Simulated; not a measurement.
Eigenvalues along a path: Sn (square monolayer)

```xyz
1
Lattice="2.9708 0.0000 0.0000 0.0000 2.9708 0.0000 0.0000 0.0000 16.0000" Properties=species:S:1:pos:R:3 pbc="T T T"
Sn    0.0000    0.0000    8.0000
```

The layer was relaxed from a prototype, whose stability wasn't tested.

All numbers are PBE results (with spin–orbit coupling) from the program, with a Γ-centred 10×10×1 k mesh, Fermi–Dirac smearing of 0.02 eV, no spin polarisation. Methods: LAPW: all electrons, basis error target 1 meV/atom.

This run: spin-orbit coupling on.

Path points, in fractions of the reciprocal vectors: Γ (0.000, 0.000, 0.000), X (0.000, 0.500, 0.000), M (0.500, 0.500, 0.000). Levels in eV from the Fermi level; bands 9 to 28, counted from the lowest band of the run. The gap is zero.

```
# k(1/Å) point b9 b10 b11 b12 b13 b14 b15 b16 b17 b18 b19 b20 b21 b22 b23 b24 b25 b26 b27 b28
0.000 Γ -22.16 -22.16 -22.11 -22.11 -21.13 -21.13 -21.09 -21.09 -20.91 -20.91 -9.72 -9.72 -2.13 -2.13 3.01 3.01 4.11 4.11 4.55 4.55
0.264 - -22.14 -22.14 -22.10 -22.10 -21.12 -21.12 -21.09 -21.09 -20.93 -20.93 -9.45 -9.45 -1.85 -1.85 3.27 3.27 4.36 4.36 4.60 4.60
0.529 - -22.13 -22.13 -22.07 -22.07 -21.11 -21.11 -21.05 -21.05 -20.95 -20.95 -8.64 -8.64 -1.06 -1.06 1.08 1.08 4.06 4.06 5.15 5.15
0.793 - -22.13 -22.13 -22.04 -22.04 -21.12 -21.12 -21.02 -21.02 -20.94 -20.94 -7.32 -7.32 -2.01 -2.01 0.13 0.13 5.36 5.36 5.63 5.63
1.057 X -22.13 -22.13 -22.04 -22.04 -21.12 -21.12 -21.02 -21.02 -20.92 -20.92 -6.16 -6.16 -3.77 -3.77 0.94 0.94 4.51 4.51 7.14 7.14
1.322 - -22.11 -22.11 -22.04 -22.04 -21.11 -21.11 -21.03 -21.03 -20.93 -20.93 -5.90 -5.90 -3.50 -3.50 1.22 1.22 4.75 4.75 7.32 7.32
1.586 - -22.09 -22.09 -22.04 -22.04 -21.08 -21.08 -21.04 -21.04 -20.91 -20.91 -5.10 -5.10 -2.74 -2.74 2.02 2.02 4.32 4.32 5.48 5.48
1.851 - -22.08 -22.08 -22.04 -22.04 -21.11 -21.11 -21.01 -21.01 -20.86 -20.86 -3.74 -3.74 -1.71 -1.71 1.10 1.10 3.22 3.22 5.25 5.25
2.115 M -22.08 -22.08 -22.04 -22.04 -21.12 -21.12 -21.00 -21.00 -20.83 -20.83 -2.18 -2.18 -1.32 -1.32 -0.87 -0.87 3.97 3.97 4.19 4.19
2.489 - -22.08 -22.08 -22.04 -22.04 -21.09 -21.09 -21.02 -21.02 -20.90 -20.90 -4.94 -4.94 -0.42 -0.42 0.91 0.91 2.41 2.41 6.38 6.38
2.863 - -22.08 -22.08 -22.06 -22.06 -21.05 -21.05 -21.03 -21.03 -21.01 -21.01 -7.57 -7.57 0.01 0.01 1.60 1.60 2.80 2.80 5.09 5.09
3.237 - -22.12 -22.12 -22.10 -22.10 -21.11 -21.11 -21.08 -21.08 -20.94 -20.94 -9.19 -9.19 -1.57 -1.57 3.53 3.53 4.49 4.49 4.68 4.68
3.611 Γ -22.16 -22.16 -22.11 -22.11 -21.13 -21.13 -21.09 -21.09 -20.91 -20.91 -9.72 -9.72 -2.13 -2.13 3.01 3.01 4.11 4.11 4.55 4.55
```

Run time: the run behind this took 64 s of wall time on one thread of Intel Xeon Platinum 8259CL (Skylake/Cascade Lake), with a peak memory of 0.56 GiB. Command: `dft run input.yaml --threads 1 --pin off --max-ram 3584MiB --backend cpu --events-out ev --progress --plain --runs-dir out`. The host was shared with other jobs. The program was a development build.
